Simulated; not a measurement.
Computed with DFT PBE, scalar-relativistic, plane waves, PAW. All cells share a 420 eV cutoff and Γ-centred k meshes spaced at most about 0.3 Å⁻¹ (about 0.25 or finer for metals, 2π included). No spin polarisation.

Temperature and zero-point effects are left out.

Compare these two cells of Mo₃W, each relaxed at this level.

A. Space group Pm-3n (No. 223), cubic, a = 5.054 Å. Mo is surrounded by 2 Mo at 2.53 Å, 4 W at 2.83 Å and 8 Mo at 3.09 Å; W is surrounded by 12 Mo at 2.83 Å.

B. Space group P4/mmm (No. 123), tetragonal, a = 4.478 Å, c = 3.167 Å. Around Mo on a site of symmetry mmm lie 4 Mo at 2.74 Å, 4 W at 2.74 Å and 6 Mo at 3.17 Å; around Mo on a site of symmetry 4/mmm lie 8 Mo at 2.74 Å, 4 W at 3.17 Å and 2 Mo at 3.17 Å; W is surrounded by 8 Mo at 2.74 Å, 4 Mo at 3.17 Å and 2 W at 3.17 Å.

Question: Which is lower in energy, and by how much?

Answer: B is lower, by 88 meV/atom. A has the A15 type, space group Pm-3n (No. 223), 16.1 Å³/atom and no gap on its mesh; B has Mo and W ordered on bcc sites, space group P4/mmm (No. 123), 15.9 Å³/atom and no gap. Counting all near atoms (those within 1.25 times the shortest distance at each site; a plus sign parts nearer from farther groups), A has Mo 2+12, W 12 and B has Mo 8+6, W 8+6. Both come from invented guesses. Shaken at random and relaxed again, B came back. Checks on B: no imaginary mode at Γ (other wave vectors untested).

These runs have no spin–orbit coupling, which can matter for W. Cells without such a test can be saddle points.
